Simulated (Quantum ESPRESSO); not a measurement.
# TiMo (Pm-3m) in Quantum ESPRESSO: further runs

The runs below take TiMo through band structure, with PBE.

All numbers are computed with Quantum ESPRESSO 7.5; they aren't measurements. Logs are shortened: lines on timing, memory, paths and dates and some standing lists are left out, and cuts for length are marked.

### 1 The structure

It takes space group Pm-3m (No. 221, cubic). The conventional cell has a = 3.165 Å, b = 3.165 Å, c = 3.165 Å, α = 90.00°, β = 90.00°, γ = 90.00°. Around Ti (site symmetry m-3m) lie 8 Mo at 2.74 Å. Mo (site symmetry m-3m) has 8 Ti at 2.74 Å as nearest neighbours.

The cell was built by a generator and needn't be a form met in nature.

### 2 Band structure, PBE

Input file pw.in:

```
&CONTROL
  calculation = 'scf'
  prefix = 'pwscf'
  outdir = './tmp'
  pseudo_dir = './pseudo'
  tprnfor = .true.
  tstress = .true.
  disk_io = 'low'
/
&SYSTEM
  ibrav = 0
  A = 3.16491
  nat = 2
  ntyp = 2
  ecutwfc = 84
  nbnd = 20
  occupations = 'smearing'
  smearing = 'fd'
  degauss = 0.00367493
/
&ELECTRONS
  conv_thr = 4d-10
  electron_maxstep = 120
  mixing_beta = 0.5
/
ATOMIC_SPECIES
Ti    47.8670 Ti.upf
Mo    95.9500 Mo.upf
CELL_PARAMETERS alat
   1.0000000000    0.0000000000    0.0000000000
   0.0000000000    1.0000000000    0.0000000000
   0.0000000000    0.0000000000    1.0000000000
ATOMIC_POSITIONS alat
Ti     0.5000000000    0.5000000000    0.5000000000
Mo     0.0000000000    0.0000000000    0.0000000000
K_POINTS automatic
8 8 8 0 0 0
```

Input file bands.in:

```
&CONTROL
  calculation = 'bands'
  prefix = 'pwscf'
  outdir = './tmp'
  pseudo_dir = './pseudo'
  disk_io = 'low'
  verbosity = 'high'
/
&SYSTEM
  ibrav = 0
  A = 3.16491
  nat = 2
  ntyp = 2
  ecutwfc = 84
  nbnd = 20
  occupations = 'smearing'
  smearing = 'fd'
  degauss = 0.00367493
/
&ELECTRONS
  conv_thr = 1d-08
  electron_maxstep = 120
  mixing_beta = 0.5
  diago_full_acc = .true.
/
ATOMIC_SPECIES
Ti    47.8670 Ti.upf
Mo    95.9500 Mo.upf
CELL_PARAMETERS alat
   1.0000000000    0.0000000000    0.0000000000
   0.0000000000    1.0000000000    0.0000000000
   0.0000000000    0.0000000000    1.0000000000
ATOMIC_POSITIONS alat
Ti     0.5000000000    0.5000000000    0.5000000000
Mo     0.0000000000    0.0000000000    0.0000000000
K_POINTS crystal
60
 0.0000000000  0.0000000000  0.0000000000 1
 0.0000000000  0.0714285714  0.0000000000 1
 0.0000000000  0.1428571429  0.0000000000 1
 0.0000000000  0.2142857143  0.0000000000 1
 0.0000000000  0.2857142857  0.0000000000 1
 0.0000000000  0.3571428571  0.0000000000 1
 0.0000000000  0.4285714286  0.0000000000 1
 0.0000000000  0.5000000000  0.0000000000 1
 0.0714285714  0.5000000000  0.0000000000 1
 0.1428571429  0.5000000000  0.0000000000 1
 0.2142857143  0.5000000000  0.0000000000 1
 0.2857142857  0.5000000000  0.0000000000 1
 0.3571428571  0.5000000000  0.0000000000 1
 0.4285714286  0.5000000000  0.0000000000 1
 0.5000000000  0.5000000000  0.0000000000 1
 0.4545454545  0.4545454545  0.0000000000 1
 0.4090909091  0.4090909091  0.0000000000 1
 0.3636363636  0.3636363636  0.0000000000 1
 0.3181818182  0.3181818182  0.0000000000 1
 0.2727272727  0.2727272727  0.0000000000 1
 0.2272727273  0.2272727273  0.0000000000 1
 0.1818181818  0.1818181818  0.0000000000 1
 0.1363636364  0.1363636364  0.0000000000 1
 0.0909090909  0.0909090909  0.0000000000 1
 0.0454545455  0.0454545455  0.0000000000 1
 0.0000000000  0.0000000000  0.0000000000 1
 0.0357142857  0.0357142857  0.0357142857 1
 0.0714285714  0.0714285714  0.0714285714 1
 0.1071428571  0.1071428571  0.1071428571 1
 0.1428571429  0.1428571429  0.1428571429 1
 0.1785714286  0.1785714286  0.1785714286 1
 0.2142857143  0.2142857143  0.2142857143 1
 0.2500000000  0.2500000000  0.2500000000 1
 0.2857142857  0.2857142857  0.2857142857 1
 0.3214285714  0.3214285714  0.3214285714 1
 0.3571428571  0.3571428571  0.3571428571 1
 0.3928571429  0.3928571429  0.3928571429 1
 0.4285714286  0.4285714286  0.4285714286 1
 0.4642857143  0.4642857143  0.4642857143 1
 0.5000000000  0.5000000000  0.5000000000 1
 0.4545454545  0.5000000000  0.4545454545 1
 0.4090909091  0.5000000000  0.4090909091 1
 0.3636363636  0.5000000000  0.3636363636 1
 0.3181818182  0.5000000000  0.3181818182 1
 0.2727272727  0.5000000000  0.2727272727 1
 0.2272727273  0.5000000000  0.2272727273 1
 0.1818181818  0.5000000000  0.1818181818 1
 0.1363636364  0.5000000000  0.1363636364 1
 0.0909090909  0.5000000000  0.0909090909 1
 0.0454545455  0.5000000000  0.0454545455 1
 0.0000000000  0.5000000000  0.0000000000 1
 0.5000000000  0.5000000000  0.0000000000 1
 0.5000000000  0.5000000000  0.0625000000 1
 0.5000000000  0.5000000000  0.1250000000 1
 0.5000000000  0.5000000000  0.1875000000 1
 0.5000000000  0.5000000000  0.2500000000 1
 0.5000000000  0.5000000000  0.3125000000 1
 0.5000000000  0.5000000000  0.3750000000 1
 0.5000000000  0.5000000000  0.4375000000 1
 0.5000000000  0.5000000000  0.5000000000 1
```

Potentials or basis: PseudoDojo 0.4 FR PBE standard.

Launch:

```
$ OMP_NUM_THREADS=1 pw.x -in pw.in > pw.out
$ OMP_NUM_THREADS=1 pw.x -in bands.in > bands.out
```

pw.out:

```text
This program is part of the open-source Quantum ESPRESSO suite
     for quantum simulation of materials; please cite
[... 9 lines left out ...]
     --------------------
     sticks:   dense  smooth     PW     G-vecs:    dense   smooth      PW
     Sum         949     949    293                22143    22143    3743

     Using Slab Decomposition

     bravais-lattice index     =            0
     lattice parameter (alat)  =       5.9808  a.u.
     unit-cell volume          =     213.9344 (a.u.)^3
     number of atoms/cell      =            2
     number of atomic types    =            2
     number of electrons       =        26.00
     number of Kohn-Sham states=           20
     kinetic-energy cutoff     =      84.0000  Ry
     charge density cutoff     =     336.0000  Ry
     scf convergence threshold =      4.0E-10
     mixing beta               =       0.5000
     number of iterations used =            8  plain     mixing
     Exchange-correlation= PBE
                           (   1   4   3   4   0   0   0)

     celldm(1)=   5.980813  celldm(2)=   0.000000  celldm(3)=   0.000000
     celldm(4)=   0.000000  celldm(5)=   0.000000  celldm(6)=   0.000000

     crystal axes: (cart. coord. in units of alat)
               a(1) = (   1.000000   0.000000   0.000000 )
               a(2) = (   0.000000   1.000000   0.000000 )
               a(3) = (   0.000000   0.000000   1.000000 )

     reciprocal axes: (cart. coord. in units 2 pi/alat)
               b(1) = (  1.000000  0.000000  0.000000 )
               b(2) = (  0.000000  1.000000  0.000000 )
               b(3) = (  0.000000  0.000000  1.000000 )

     PseudoPot. # 1 for Ti read from file:
     Ti.upf
     Pseudo is Norm-conserving + core correction, Zval = 12.0
     Generated using ONCVPSP code by D. R. Hamann
     Using radial grid of 1586 points,  6 beta functions with:
                l(1) =   0
                l(2) =   0
                l(3) =   1
                l(4) =   1
                l(5) =   2
                l(6) =   2

     PseudoPot. # 2 for Mo read from file:
     Mo.upf
     Pseudo is Norm-conserving + core correction, Zval = 14.0
     Generated using ONCVPSP code by D. R. Hamann
     Using radial grid of 1640 points,  6 beta functions with:
                l(1) =   0
                l(2) =   0
                l(3) =   1
                l(4) =   1
                l(5) =   2
                l(6) =   2

     atomic species   valence    mass     pseudopotential
     Ti               12.00    47.86700     Ti( 1.00)
     Mo               14.00    95.95000     Mo( 1.00)

     48 Sym. Ops., with inversion, found

   Cartesian axes

     site n.     atom                  positions (alat units)
         1        Ti     tau(   1) = (   0.5000000   0.5000000   0.5000000  )
         2        Mo     tau(   2) = (   0.0000000   0.0000000   0.0000000  )

     number of k points=    35  Fermi-Dirac smearing, width (Ry)=  0.0037
                       cart. coord. in units 2pi/alat
        k(    1) = (   0.0000000   0.0000000   0.0000000), wk =   0.0039062
        k(    2) = (   0.0000000   0.0000000   0.1250000), wk =   0.0234375
        k(    3) = (   0.0000000   0.0000000   0.2500000), wk =   0.0234375
        k(    4) = (   0.0000000   0.0000000   0.3750000), wk =   0.0234375
        k(    5) = (   0.0000000   0.0000000  -0.5000000), wk =   0.0117188
        k(    6) = (   0.0000000   0.1250000   0.1250000), wk =   0.0468750
[... 27 lines left out ...]
        k(   34) = (   0.3750000  -0.5000000  -0.5000000), wk =   0.0234375
        k(   35) = (  -0.5000000  -0.5000000  -0.5000000), wk =   0.0039062

     Dense  grid:    22143 G-vectors     FFT dimensions: (  36,  36,  36)

     Initial potential from superposition of free atoms

     starting charge      25.9970, renormalised to      26.0000
     Starting wfcs are   20 randomized atomic wfcs

     Self-consistent Calculation

     iteration #  1     ecut=    84.00 Ry     beta= 0.50
     Davidson diagonalization with overlap
     ethr =  1.00E-02,  avg # of iterations =  3.6

     total energy              =    -259.00337485 Ry
     estimated scf accuracy    <       0.51455869 Ry

     iteration #  2     ecut=    84.00 Ry     beta= 0.50
     Davidson diagonalization with overlap
     ethr =  1.98E-03,  avg # of iterations =  2.2

     total energy              =    -258.98843917 Ry
     estimated scf accuracy    <       2.35362286 Ry

     iteration #  3     ecut=    84.00 Ry     beta= 0.50
     Davidson diagonalization with overlap
     ethr =  1.98E-03,  avg # of iterations =  2.0
[... 57 lines left out ...]
     total energy              =    -259.24710395 Ry
     estimated scf accuracy    <          1.0E-08 Ry

     iteration # 12     ecut=    84.00 Ry     beta= 0.50
     Davidson diagonalization with overlap
     ethr =  3.84E-11,  avg # of iterations =  2.0

     total energy              =    -259.24710395 Ry
     estimated scf accuracy    <          1.1E-09 Ry

     iteration # 13     ecut=    84.00 Ry     beta= 0.50
     Davidson diagonalization with overlap
     ethr =  4.16E-12,  avg # of iterations =  2.1

     End of self-consistent calculation

          k = 0.0000 0.0000 0.0000 (  2801 PWs)   bands (ev):

   -42.6970 -38.7058 -16.8149 -16.8149 -16.8149 -14.8470 -14.8470 -14.8470
    11.1951  13.8545  13.8545  17.7290  17.7290  17.7290  20.2916  20.2916
    21.9850  21.9850  21.9850  26.8774

          k = 0.0000 0.0000 0.1250 (  2801 PWs)   bands (ev):

   -42.6931 -38.7051 -16.8414 -16.8023 -16.8023 -14.8849 -14.8568 -14.8568
    11.5068  14.0196  14.0899  17.6848  17.6848  17.8566  19.9550  20.4108
    21.3279  21.3279  21.7863  25.9520

          k = 0.0000 0.0000 0.2500 (  2809 PWs)   bands (ev):

   -42.6837 -38.7036 -16.9051 -16.7714 -16.7714 -14.9754 -14.8809 -14.8809
    12.3594  14.4986  14.6627  17.6098  17.6098  18.2266  19.0811  20.1817
    20.1817  20.7228  21.2480  24.1166
[... 55 lines left out ...]
          k = 0.0000 0.3750 0.3750 (  2776 PWs)   bands (ev):

   -42.6564 -38.6894 -17.0623 -17.0187 -16.7100 -14.9674 -14.9126 -14.9013
    13.8530  14.2568  16.1432  16.4818  17.4974  18.0452  19.5768  20.2366
    20.6370  21.5753  22.4335  22.6777

          k = 0.0000 0.3750-0.5000 (  2766 PWs)   bands (ev):

   -42.6533 -38.6872 -17.0884 -17.0538 -16.7049 -14.9446 -14.9219 -14.9005
    13.8287  14.0955  16.0893  16.1452  18.1148  18.5459  19.9896  20.1918
    21.2437  21.3419  22.2073  22.2489

          k = 0.0000-0.5000-0.5000 (  2752 PWs)   bands (ev):

   -42.6503 -38.6847 -17.1048 -17.1048 -16.7013 -14.9224 -14.9224 -14.8977
    13.6275  14.0015  15.9177  15.9177  19.3233  19.3233  20.1670  20.4088
    20.5552  20.9176  22.5140  22.5140

          k = 0.1250 0.1250 0.1250 (  2794 PWs)   bands (ev):

   -42.6857 -38.7031 -16.8434 -16.8434 -16.7883 -14.9386 -14.8706 -14.8706
    12.0897  14.4392  14.4392  17.3069  17.3069  18.4405  19.6004  20.1249
    20.1249  21.4209  21.4209  27.3549

          k = 0.1250 0.1250 0.2500 (  2779 PWs)   bands (ev):

   -42.6770 -38.7004 -16.9180 -16.8093 -16.7912 -14.9855 -14.8983 -14.8823
    12.8544  14.8330  15.0008  17.0325  17.0404  18.0773  19.5784  19.6469
    20.3445  20.5091  21.5231  25.4026

          k = 0.1250 0.1250 0.3750 (  2781 PWs)   bands (ev):
[... 29 lines left out ...]
          k = 0.1250 0.3750 0.3750 (  2783 PWs)   bands (ev):

   -42.6535 -38.6871 -17.0422 -17.0099 -16.7512 -14.9786 -14.9314 -14.9146
    14.1127  14.5734  16.0296  16.2443  17.3988  17.6509  19.8128  20.2753
    20.6494  21.4907  22.2412  24.0080

          k = 0.1250 0.3750-0.5000 (  2780 PWs)   bands (ev):

   -42.6504 -38.6849 -17.0721 -17.0353 -16.7439 -14.9585 -14.9532 -14.9088
    14.0407  14.4562  15.9488  16.0325  17.8456  18.2541  20.0610  20.2788
    20.8815  21.0807  23.0729  23.1428

          k = 0.1250-0.5000-0.5000 (  2772 PWs)   bands (ev):

   -42.6475 -38.6825 -17.0834 -17.0834 -16.7381 -14.9428 -14.9428 -14.9235
    13.8540  14.3623  15.8309  15.8309  18.7886  18.7886  20.2337  20.4874
    20.5717  20.9284  23.2887  23.2887

          k = 0.2500 0.2500 0.2500 (  2782 PWs)   bands (ev):

   -42.6613 -38.6917 -16.9007 -16.9007 -16.8821 -14.9617 -14.9391 -14.9391
    14.1464  15.7230  15.7230  16.3007  16.3566  16.3566  20.3114  20.3114
    20.7143  20.7143  21.3705  27.5021

          k = 0.2500 0.2500 0.3750 (  2782 PWs)   bands (ev):

   -42.6537 -38.6870 -16.9971 -16.9055 -16.8569 -14.9822 -14.9779 -14.9221
    14.6538  15.5453  15.7506  16.1856  16.2046  16.9730  20.0859  20.2307
    20.6560  20.9575  22.4331  25.4235

          k = 0.2500 0.2500-0.5000 (  2798 PWs)   bands (ev):

   -42.6506 -38.6851 -17.0380 -16.9136 -16.8382 -14.9952 -14.9945 -14.9108
    14.7234  15.3526  15.7207  16.1897  16.3650  17.4936  19.9466  20.1132
    20.7533  20.9799  23.6268  23.7412

          k = 0.2500 0.3750 0.3750 (  2783 PWs)   bands (ev):

   -42.6465 -38.6816 -16.9920 -16.9893 -16.8487 -15.0057 -14.9783 -14.9471
    14.6815  15.4630  15.7741  15.8239  17.0036  17.1402  20.2426  20.5187
    20.6314  20.9468  23.5113  25.6586

          k = 0.2500 0.3750-0.5000 (  2780 PWs)   bands (ev):

   -42.6436 -38.6794 -17.0319 -16.9899 -16.8362 -15.0093 -14.9938 -14.9489
    14.5611  15.3744  15.6532  15.8487  17.2411  17.6956  20.2746  20.5434
    20.6767  20.9590  24.5390  24.5704

          k = 0.2500-0.5000-0.5000 (  2792 PWs)   bands (ev):

   -42.6407 -38.6770 -17.0297 -17.0297 -16.8261 -14.9941 -14.9941 -14.9854
    14.4396  15.3283  15.6359  15.6359  17.9238  17.9238  20.4037  20.6120
    20.6866  20.9545  24.8556  24.8556

          k = 0.3750 0.3750 0.3750 (  2773 PWs)   bands (ev):

   -42.6396 -38.6761 -16.9737 -16.9392 -16.9392 -15.0279 -15.0279 -14.9847
    15.0323  15.5418  15.5418  16.5062  16.8652  16.8652  20.5384  20.5384
    20.8289  20.8289  24.7262  27.3426

          k = 0.3750 0.3750-0.5000 (  2794 PWs)   bands (ev):

   -42.6367 -38.6738 -16.9905 -16.9529 -16.9164 -15.0493 -15.0318 -15.0056
    15.0186  15.4515  15.5233  16.6502  16.7492  17.3494  20.5075  20.6397
    20.8153  20.9504  25.8118  25.9234

          k = 0.3750-0.5000-0.5000 (  2780 PWs)   bands (ev):

   -42.6338 -38.6715 -16.9731 -16.9731 -16.9130 -15.0484 -15.0484 -15.0467
    15.0959  15.4613  15.4613  16.4915  17.2921  17.2921  20.5885  20.6528
    20.8998  20.9807  26.5790  26.5790

          k =-0.5000-0.5000-0.5000 (  2800 PWs)   bands (ev):

   -42.6310 -38.6692 -16.9486 -16.9486 -16.9486 -15.0720 -15.0720 -15.0720
    15.3952  15.3952  15.3952  17.0647  17.0647  17.0647  20.6698  20.6698
    20.9917  20.9917  27.4990  27.7294

     the Fermi energy is    17.3645 ev

!    total energy              =    -259.24710395 Ry
     estimated scf accuracy    <          2.0E-11 Ry
     smearing contrib. (-TS)   =      -0.00194603 Ry
     internal energy E=F+TS    =    -259.24515792 Ry

     The total energy is F=E-TS. E is the sum of the following terms:
     one-electron contribution =     -55.92713917 Ry
     hartree contribution      =      41.18289833 Ry
     xc contribution           =     -38.15244799 Ry
     ewald contribution        =    -206.34846909 Ry

     convergence has been achieved in  13 iterations

     Forces acting on atoms (cartesian axes, Ry/au):

     atom    1 type  1   force =     0.00000000    0.00000000    0.00000000
     atom    2 type  2   force =     0.00000000    0.00000000    0.00000000

     Total force =     0.000000     Total SCF correction =     0.000000

     Computing stress (Cartesian axis) and pressure

          total   stress  (Ry/bohr**3)                   (kbar)     P=        2.73
   0.00001858   0.00000000   0.00000000            2.73        0.00        0.00
   0.00000000   0.00001858   0.00000000            0.00        2.73        0.00
   0.00000000   0.00000000   0.00001858            0.00        0.00        2.73

=------------------------------------------------------------------------------=
   JOB DONE.
=------------------------------------------------------------------------------=
```

Wall time 34 s (1 thread of Intel Xeon 6975P-C (Granite Rapids), shared host); peak memory 0.09 GiB.

Results:

```
Free energy            : -3527.2365 eV
Pressure               : 0.3 GPa
Band gap on the k mesh : none (metal or under the smearing width)
```

Levels at the corners of the path, in eV from the Fermi level:
```
point  band 8  band 9  band 10  band 11  band 12  band 13  band 14  band 15  band 16  band 17
    Γ  -32.21   -6.17    -3.51    -3.51     0.36     0.36     0.36     2.93     2.93     4.62
    X  -32.28   -3.18    -2.20    -1.62    -0.05     0.28     0.28     1.52     1.52     1.90
    M  -32.26   -3.74    -3.36    -1.45    -1.45     1.96     1.96     2.80     3.04     3.19
    Γ  -32.21   -6.17    -3.51    -3.51     0.36     0.36     0.36     2.93     2.93     4.62
    R  -32.44   -1.97    -1.97    -1.97    -0.30    -0.30    -0.30     3.31     3.31     3.63
    X  -32.28   -3.18    -2.20    -1.62    -0.05     0.28     0.28     1.52     1.52     1.90
    M  -32.26   -3.74    -3.36    -1.45    -1.45     1.96     1.96     2.80     3.04     3.19
    R  -32.44   -1.97    -1.97    -1.97    -0.30    -0.30    -0.30     3.31     3.31     3.63
```

Caveat: fully relativistic files were averaged, which shifts levels by up to tenths of an eV against scalar-relativistic files.

[end of part 1 of 2]
